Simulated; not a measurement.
input.yaml

```yaml
crystal:
  lattice:
    - [2.4273810169, 0.0, 0.0]
    - [-1.2136905084, 2.1021736253, 0.0]
    - [0.0, 0.0, 3.9230481315]
  atoms:
    - { symbol: Co, position: [0.3333333333, 0.6666666667, 0.25], spin: 1.558 }
    - { symbol: Co, position: [0.6666666667, 0.3333333333, 0.75], spin: 1.558 }
hamiltonian:
  xc: lda
  pseudopotentials:
    kind: paw
    paw:
      Co: "pseudopotentials/Co.paw"
basis:
  ecutwfc: 420
  fft_grid_basis: typed
kpoints:
  mp_grid: { grid: [24, 24, 13], shift: [0, 0, 0] }
magnetization:
  spin_polarized: true
scf:
  occupations: { method: fermi_dirac, width: 0.05 }
output:
  stress: true
```

Terminal output

```
Warning: the record states the generating functional pbe (its physics header spells it `PBE`), which answers neither for hamiltonian.xc's functional nor for the lda family's — results may be inconsistent (PPs are generated against a specific XC)
Engine: dft, x86_64-unknown-linux-gnu
Pseudopotentials: kind: paw
Pseudopotential: Co, paw, valence charge 17, recommended cutoff 420 eV (normal) 
Functional definition: SPW92
  exchange = slater_x
  correlation = pw_c
Crystal: 2 atoms, lattice volume = 20.018 Å³
Basis set: ecut = 420 eV, 391 PW (Γ)
Bands: 23, of which v1, the nominal top of the filled ones, is band 17 counted from 1 (16 counted from 0)
Symmetry: 24 space group operations
Space group: P63/mmc (ITA 194), of the structure as read, at distance tolerance 2.7e-5 Å
Magnetic group: BNS 194.263 (UNI 1493), of the structure as read, at distance tolerance 2.7e-5 Å
k-points: 427 of 7488
Non-local potential: Co, projectors of the file, l = 0: 3, l = 1: 2, l = 2: 3, l = 3: 1
PAW form: soft (Blöchl's): semilocal exchange-correlation on the pseudo side does not see the compensation charge
PAW frozen core: Co, regenerated for the run's functional, and the local potential with it (the file was generated under x = pbe(κ = 0.804, μ = 0.2195149727645171), c = pbe(β = 0.06672455060314922))
PAW one-centre angular grid: Co, 590 points (default); XC on 64 Gauss nodes
Initial density: superposition of atomic densities (chi_scale 0.1, normalization cell)
Starting moments: Σ|m| = 3.116 μB on 2 of 2 sites
Initial wavefunctions: pseudopotential atomic-orbital guess
Functional: x = slater, c = lda
SCF iter   1: F=—  HF=-10125.011721 eV  |F-HF|=—  |Δ(HF+E_count)|=         —  Δρ=1.03e-1 (↑8.13e-2 ↓1.03e-1)  dr2=3.73e0  dr2_m=4.02e-2  M=2.733 μB ∫|m|=2.814 μB  β_m=0.30  ethr=3.10e-3  ⟨swp⟩=5.3  Hψ=73894  notcnv=0
Mixer restart at iter 1: flushing history
SCF iter   2: F=—  HF=-10123.819584 eV  |F-HF|=—  |Δ(HF+E_count)|=    1.19e0  Δρ=6.44e-2 (↑3.07e-2 ↓6.44e-2)  dr2=2.23e-1  dr2_m=3.97e-1  M=3.149 μB ∫|m|=3.269 μB  β_m=0.35  ethr=3.10e-3  ⟨swp⟩=2.8  Hψ=42127  notcnv=0  defer=367
SCF iter   3: F=—  HF=-10124.388424 eV  |F-HF|=—  |Δ(HF+E_count)|=   5.69e-1  Δρ=4.56e-2 (↑4.56e-2 ↓2.02e-2)  dr2=5.57e-2  dr2_m=1.94e-1  M=3.148 μB ∫|m|=3.290 μB  β_m=0.51  ethr=6.55e-4  ⟨swp⟩=2.1  Hψ=30335  notcnv=0  defer=372
SCF iter   4: F=—  HF=-10125.231531 eV  |F-HF|=—  |Δ(HF+E_count)|=   8.43e-1  Δρ=2.78e-2 (↑2.78e-2 ↓3.79e-3)  dr2=7.64e-2  dr2_m=4.39e-2  M=3.082 μB ∫|m|=3.248 μB  β_m=0.76  ethr=1.64e-4  ⟨swp⟩=2.9  Hψ=40659  notcnv=0  defer=368
SCF iter   5: F=—  HF=-10125.521476 eV  |F-HF|=—  |Δ(HF+E_count)|=   2.90e-1  Δρ=1.84e-2 (↑1.84e-2 ↓5.04e-3)  dr2=6.41e-2  dr2_m=8.54e-3  M=3.044 μB ∫|m|=3.227 μB  β_m=0.88  ethr=1.64e-4  ⟨swp⟩=2.2  Hψ=33288  notcnv=0  defer=352
SCF iter   6: F=—  HF=-10125.541733 eV  |F-HF|=—  |Δ(HF+E_count)|=   2.03e-2  Δρ=4.94e-3 (↑4.05e-3 ↓4.94e-3)  dr2=6.62e-5  dr2_m=3.68e-3  M=3.027 μB ∫|m|=3.216 μB  β_m=0.94  ethr=1.64e-4  ⟨swp⟩=2.3  Hψ=36106  notcnv=0  defer=366
SCF iter   7: F=—  HF=-10125.542207 eV  |F-HF|=—  |Δ(HF+E_count)|=   4.73e-4  Δρ=2.05e-3 (↑1.31e-3 ↓2.05e-3)  dr2=6.28e-5  dr2_m=5.14e-4  M=3.025 μB ∫|m|=3.217 μB  β_m=0.97  ethr=1.95e-7  ⟨swp⟩=2.3  Hψ=36657  notcnv=0  defer=361
SCF iter   8: F=—  HF=-10125.542192 eV  |F-HF|=—  |Δ(HF+E_count)|=   1.47e-5  Δρ=7.76e-4 (↑5.82e-4 ↓7.76e-4)  dr2=6.30e-6  dr2_m=8.40e-5  M=3.026 μB ∫|m|=3.218 μB  β_m=0.98  ethr=1.85e-7  ⟨swp⟩=1.5  Hψ=23932  notcnv=0  defer=361
SCF iter   9: F=—  HF=-10125.542188 eV  |F-HF|=—  |Δ(HF+E_count)|=   3.49e-6  Δρ=1.77e-4 (↑1.17e-4 ↓1.77e-4)  dr2=5.12e-7  dr2_m=3.96e-6  M=3.026 μB ∫|m|=3.219 μB  β_m=0.99  ethr=1.85e-8  ⟨swp⟩=1.5  Hψ=24192  notcnv=0  defer=361
SCF iter  10: F=—  HF=-10125.542188 eV  |F-HF|=—  |Δ(HF+E_count)|=   3.22e-7  Δρ=5.45e-6 (↑3.29e-6 ↓5.45e-6)  dr2=8.14e-9  dr2_m=3.38e-10  M=3.026 μB ∫|m|=3.219 μB  β_m=0.89  ethr=1.51e-9  ⟨swp⟩=1.5  Hψ=26232  notcnv=0  defer=361
SCF iter  11: F=-10125.542188 eV  HF=-10125.542188 eV  |F-HF|=1.71e-10  |Δ(HF+E_count)|=   1.84e-9  Δρ=1.42e-6 (↑8.08e-7 ↓1.42e-6)  dr2=1.84e-10  dr2_m=3.55e-11  M=3.026 μB ∫|m|=3.219 μB  ethr=2.39e-11  ⟨swp⟩=1.8  Hψ=58194  notcnv=0
SCF 1 converged in 11 iterations: F = -10125.542188 eV  dr2 = 1.84e-10
SCF converged after 11 iterations
Magnetization: 3.0264 μB (18.5132 up, 15.4868 down)
Absolute magnetization: 3.2199 μB (∫|ρ↑−ρ↓|, with the PAW one-centre terms)
Spin contamination: 0.0310 ħ² per cell (⟨S²⟩ above its minimum at these occupations)
Per-site moments (μB) at R_I (Å): [(1.55810005810389, 0.9944275846828939), (1.55810005810389, 0.9944275846828939)]
Free energy (F): -10125.542188 eV
Harris-Foulkes:  -10125.542188 eV  (|F-HF|=1.71e-10)
Internal energy: -10125.528573 eV  (E = F + TS)
E sigma→0 (E₀):  -10125.535380 eV
Entropy (-TS):   -0.013615 eV (-6.808 meV/atom)
Fermi energy:    20.091083 eV
--- Per-component energies (eV) ---
  E_band       = -434.195360
  E_kinetic    = 912.856837
  E_local      = -5441.997948  (includes V_loc(G=0)·N_el)
  E_nonlocal   = 918.517159
  E_hartree    = 2283.468236
  E_xc         = -317.062849
  E_vxc        = -411.641607  (∫ρ·V_xc dr)
  E_paw        = -2905.195743  (= ΣΔE_a)
  E_vpaw       = -978.866053  (= ΣTr[D̂ρ^β])
  E_aug_tail   = 0.000067  (compensation charges beyond the density's cutoff)
  E_ewald      = -5576.950833
  E_core_change = 0.836501  (= ΣΔE_core)
  E_smearing   = -0.013615  (= −TS)
  E_closure    = -0.000000  (closes the sum)
  Σ components = -10125.542188   (vs F -10125.542188, Δ=0.00e0)
--- Stress (GPa, compression-positive) ---
        0.248463      -0.000000       0.000000
       -0.000000       0.248463       0.000000
        0.000000       0.000000      -0.338640
  P = ⅓ Tr σ = 0.0528 GPa (0.528 kbar)
```

A run of the calculation behind this (2 atoms in its input) took 11 s of wall time on 4 threads (processor not recorded). The program was a development build.
